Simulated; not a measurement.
## GdN (rocksalt structure)

Computed with an electronic-structure code (plane waves, PAW, 420 eV cutoff): PBE+U (U_eff = 6 eV on Gd 4f), scalar-relativistic, collinear spin, Γ-centred 10×10×10 mesh, 0.05 eV Gaussian smearing; PAW files: the program's generated set soft_2.

```
Gd N
1.0
     0.00000    2.50112    2.50112
     2.50112    0.00000    2.50112
     2.50112    2.50112    0.00000
Gd N
1 1
Direct
  0.50000 0.50000 0.50000
  0.00000 0.00000 0.00000
```

The start was a prototype's sites filled with these elements; the Crystallography Open Database holds the compound in this structure.

Magnetic state: ferromagnetic, site spin moments Gd 6.94; N -0.14 μB.

Cell and atoms are those of this level's equilibrium.

The cell has space group Fm-3m (read at 0.01 Å). In it the stress is -0.02, -0.02, -0.02, 0.00, 0.00, 0.00 GPa and the largest force component 0.000 eV/Å. Each change below starts from this cell, without further relaxation. Stress is in GPa, positive in compression, in the order xx, yy, zz, yz, xz, xy; energies are counted from the cell above and are free energies with the smearing's entropy, which match forces and stress in a metal.

Problem. What happens when atom 1 (Gd) is moved by 0.02 Å along y?

Solution. The energy changes by 0.2 meV per cell, and the force on it along the shift is -0.0199 eV/Å (−F/u = 1.00 eV/Å²). Stress: -0.03, 0.04, -0.03, 0.00, 0.00, 0.00.
| atom | Fx (eV/Å) | Fy | Fz |
| --- | --- | --- | --- |
| Gd1 | 0.000 | -0.020 | 0.000 |
| N2 | 0.000 | 0.020 | 0.000 |

Problem. What stress follows from an engineering strain of -1 % in xy, atoms carried along?

Solution. -0.01, -0.01, -0.03, 0.00, 0.00, 1.08 GPa; the energy changes by 1.1 meV per cell.
The change of the stress over the strain gives a clamped-atom stiffness of about 108 GPa for this component.
In a harmonic crystal the energy would rise by V(½Cε² − σ₀ε), with σ₀ the stress of the unstrained cell, = 1.1 meV, which matches.

Problem. All atoms and the cell are disturbed at random:
```
CELL_PARAMETERS angstrom
-0.00557 2.49630 2.47939
2.48928 0.00235 2.47147
2.50165 2.50076 -0.01003
ATOMIC_POSITIONS crystal
Gd 0.52393 0.54169 0.46390
N 0.97607 0.95831 0.03610
```
Give the energy change, the stress and the forces.

Solution. 193.3 meV per cell; stress -0.22, 0.40, 20.38, 0.50, 0.46, -0.24 GPa. The gap on the mesh goes from zero (metallic) to 0.21 eV. Spin moments: Gd 6.79; N -0.12 μB.
```
atom  Fx (eV/Å)      Fy      Fz
 Gd1     -0.008   0.037  -1.711
  N2      0.008  -0.037   1.711
```

For elements this heavy, spin–orbit coupling would shift levels and gaps; it isn't included here. The run wasn't fully tested for a lower electronic state. Site moments are of spin, integrated over atomic spheres.

Cost: 4 timed runs behind this (inputs of 2 atoms) needed 3.3 to 17 s of wall time each, on 2 threads of AMD EPYC 9R45 (Zen 5). Launch command: `dft run input.yaml --threads 2 --pin off --max-ram 3072MiB --backend cpu --events-out ev --progress --plain --runs-dir out`. The hosts were shared, and the program was a development build.
